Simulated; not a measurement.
**Single run: CaZn2Sb2**

Run with:

```bash
dft run input.yaml --threads 1 --pin off --max-ram 2560MiB --backend cpu --events-out ev --progress --plain --runs-dir out
```

The input file (plane waves):

```yaml
crystal:
  lattice:
    - [6.5377945, 3.75315585, 0.16787004]
    - [-2.09662656, 3.6100223, 0.02367624]
    - [0.12117451, 0.11590795, 7.35256278]
  atoms:
    - { symbol: Zn, position: [0.157759, 0.543108, 0.629154] }
    - { symbol: Zn, position: [0.651819, 0.997395, 0.636743] }
    - { symbol: Zn, position: [0.326043, 0.02513, 0.356506] }
    - { symbol: Zn, position: [0.829594, 0.489149, 0.372805] }
    - { symbol: Ca, position: [0.980999, 0.983686, 0.005461] }
    - { symbol: Ca, position: [0.506045, 0.493427, 0.023303] }
    - { symbol: Sb, position: [0.187001, 0.566237, 0.242348] }
    - { symbol: Sb, position: [0.665946, 0.937806, 0.255947] }
    - { symbol: Sb, position: [0.341378, 0.971073, 0.771984] }
    - { symbol: Sb, position: [0.830611, 0.47187, 0.75202] }
kpoints:
  mp_grid: { grid: [3, 4, 3], shift: [0.0, 0.0, 0.0] }
magnetization:
  spin_polarized: false
scf:
  occupations: { method: fermi_dirac }
hamiltonian:
  pseudopotentials: { kind: paw }
  xc: r2scan
basis:
  ecutwfc: 500
output:
  forces: true
  stress: true
  eigenvalues: true
  write_density: true
  write_potential: true
  elf: true
  volumetric_format: npy
accuracy: high
```

Origin of the cell: a known structure type with other elements, at an estimated volume, so it need not be a known compound.

The smearing width isn't typed, so it takes its default of 0.1 eV.

Output (shortened):

```
Pseudopotentials: kind: paw
Pseudopotential: Zn, paw, valence charge 12, recommended cutoff 500 eV (meta_gga), Zn.paw
Pseudopotential: Ca, paw, valence charge 10, recommended cutoff 500 eV (meta_gga), Ca.paw
Pseudopotential: Sb, paw, valence charge 15, recommended cutoff 500 eV (meta_gga), Sb.paw
Functional definition: r2SCAN
  exchange = r2scan_x(k0 = k0, k1 = k1, a1 = a1)
  correlation = r2scan_c
Crystal: 10 atoms, lattice volume = 231.268 Å³
Basis set: ecut = 500 eV, 5907 PW (Γ), exchange–correlation on 320×180×320 points (125 copies of the dense FFT grid, shifted against one another)
Bands: 77, of which v1, the nominal top of the filled ones, is band 64 counted from 1 (63 counted from 0)
Symmetry: 1 space group operations
[… 11 lines left out …]
Initial density: superposition of atomic densities (neutral atoms: chi_scale 0, normalization atom), corrected by the library's trained network
Functional: x = r2scan, c = r2scan; τ floored in thin density (d = 2e-4 eV/Å³)
SCF iter   1: F=—  HF=-42946.089953 eV  Δρ=1.31e-2  dr2=2.71e-1  dr2_τ=2.85e-2  defer=3
SCF iter   2: F=—  HF=-42946.231901 eV  Δρ=2.82e-3  dr2=2.68e-2  dr2_τ=1.01e-3  defer=32
SCF iter   3: F=—  HF=-42946.222867 eV  Δρ=3.02e-3  dr2=1.75e-2  dr2_τ=1.74e-4  defer=32
SCF iter   4: F=—  HF=-42946.221121 eV  Δρ=1.10e-3  dr2=3.12e-3  dr2_τ=5.35e-5  defer=32
SCF iter   5: F=—  HF=-42946.221001 eV  Δρ=2.57e-4  dr2=1.84e-4  dr2_τ=3.58e-6  defer=32
SCF iter   6: F=—  HF=-42946.221044 eV  Δρ=1.28e-4  dr2=3.10e-5  dr2_τ=3.48e-7  defer=32
SCF iter   7: F=—  HF=-42946.221112 eV  Δρ=3.86e-5  dr2=4.09e-6  dr2_τ=6.03e-8  defer=32
SCF iter   8: F=—  HF=-42946.221114 eV  Δρ=1.23e-5  dr2=5.29e-7  dr2_τ=1.14e-8  defer=32
SCF iter   9: F=-42946.221114 eV  HF=-42946.221114 eV  Δρ=4.37e-6  dr2=4.83e-8  dr2_τ=6.36e-10
SCF iter  10: F=—  HF=-42946.221114 eV  Δρ=3.33e-6  dr2=1.51e-8  dr2_τ=1.54e-10
SCF iter  11: F=—  HF=-42946.221114 eV  Δρ=1.58e-6  dr2=3.65e-9  dr2_τ=4.66e-11
SCF iter  12: F=—  HF=-42946.221114 eV  Δρ=5.48e-7  dr2=5.29e-10  dr2_τ=1.30e-11
SCF iter  13: F=-42946.221114 eV  HF=-42946.221114 eV  Δρ=2.20e-7  dr2=1.17e-10  dr2_τ=2.72e-12
SCF 1 converged in 13 iterations: F = -42946.221114 eV  dr2 = 1.17e-10
SCF converged after 13 iterations
Free energy (F): -42946.221114 eV
Harris-Foulkes:  -42946.221114 eV  (|F-HF|=5.09e-11)
Internal energy: -42946.210972 eV  (E = F + TS)
E sigma→0 (E₀):  -42946.216043 eV
Entropy (-TS):   -0.010142 eV (-1.014 meV/atom)
Fermi energy:    10.410349 eV
--- Per-component energies (eV) ---
  E_band       = -822.077915
  E_kinetic    = 1921.983455
  E_local      = -15034.838953  (includes V_loc(G=0)·N_el)
  E_nonlocal   = 4049.286027
  E_hartree    = 6497.871376
  E_xc         = -1286.246338
  E_vxc        = -1023.648914  (∫ρ·V_xc dr)
  E_paw        = -27536.135419  (= ΣΔE_a)
  E_vpaw       = -3793.607452  (= ΣTr[D̂ρ^β])
  E_aug_tail   = -0.000218  (compensation charges beyond the density's cutoff)
  E_vtau       = 63.005498  (kinetic-family band-sum trace: ∫τ·v_τ [+ j·A + Jᵃ·Aᵃ] dr)
  E_ewald      = -11558.983244
  E_core_change = 0.852342  (= ΣΔE_core)
  E_smearing   = -0.010142  (= −TS)
  Σ components = -42946.221114   (vs F -42946.221114, Δ=0.00e0)
--- Forces (eV/Å), atoms counted from 1 ---
  atom   1  Zn     0.612396    -0.649355    -0.176765
  atom   2  Zn     0.605850    -0.165934    -0.315901
  atom   3  Zn    -0.066653     1.854486     1.272438
  atom   4  Zn     1.470186    -0.691488     0.504358
  atom   5  Ca     0.312788     0.609951    -0.446391
  atom   6  Ca     0.684796    -0.667054    -1.138225
  atom   7  Sb    -0.651783    -3.248546     0.678634
  atom   8  Sb    -1.421423     1.836192     0.790393
  atom   9  Sb    -1.318288     0.523272    -0.610169
  atom  10  Sb    -0.227872     0.598476    -0.558372
  max |Σ_I F_I| component: 3.42e-6 eV/Å
--- Stress (GPa, compression-positive) ---
        8.326812      -0.994386      -0.607885
       -0.994386      11.367545       0.411493
       -0.607885       0.411493       3.903805
  P = ⅓ Tr σ = 7.8661 GPa (78.661 kbar)
```

Caveats: no spin-orbit coupling, though heavy elements are present.

The run took 86 s on 1 thread of AMD EPYC 9R14 (Zen 4), with other jobs on the host, peak memory 1.7 GiB, from the program's own first density.
